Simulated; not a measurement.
All numbers below come from DFT PBE, scalar-relativistic, plane waves, PAW. Settings: cutoff 420 eV, Γ-centred meshes spaced at most about 0.3 Å⁻¹, and about 0.25 Å⁻¹ or finer for metals (2π included), Gaussian smearing. No spin polarisation.

These are static total energies at zero pressure.

Problem. Order these relaxed structures of SnH by energy, lowest first, with the energy over the lowest of them.
1.

```
Sn H
1.0
     3.05491    0.00000    0.00000
     0.00000    3.05491    0.00000
     0.00000    0.00000    3.96340
Sn H
1 1
Direct
  0.50000 0.50000 0.50000
  0.50000 0.50000 0.00000
```

2.

```
Sn H
1.0
     4.72725    0.00000    0.00000
    -2.36363    4.09392    0.00000
     0.00000    0.00000    5.71437
Sn H
2 2
Direct
  0.66667 0.33333 0.92911
  0.33333 0.66667 0.07089
  0.66667 0.33333 0.62491
  0.33333 0.66667 0.37509
```

Solution. 2 (0 meV/atom), 1 (107 meV/atom). Forms: cell 2 P-3m1; cell 1 P4/mmm. Counting H atoms around Sn (those within 1.25 times the shortest such distance or 1.15 times the sum of covalent radii, 1.27 where that leaves under three): cell 2 has Sn 1; cell 1 has Sn 2. Both come from invented guesses. The lowest form computed isn't among them: it has space group P6/mmm (No. 191), 18.5 Å³/atom and lies 59 meV/atom below the best shown. Even the lowest of the cells shown lies +0.20 eV/atom against the elements.

No dispersion correction is applied, so the spacing and binding between layers, chains or molecules are poorly described (P-3m1), and this can change margins and order among such cells. With hydrogen, zero-point motion can shift such differences by 10 meV/atom or more. Cells relaxed within their symmetry can be saddle points. Some types were kept out of the candidates beforehand, so the set may lack a known form.
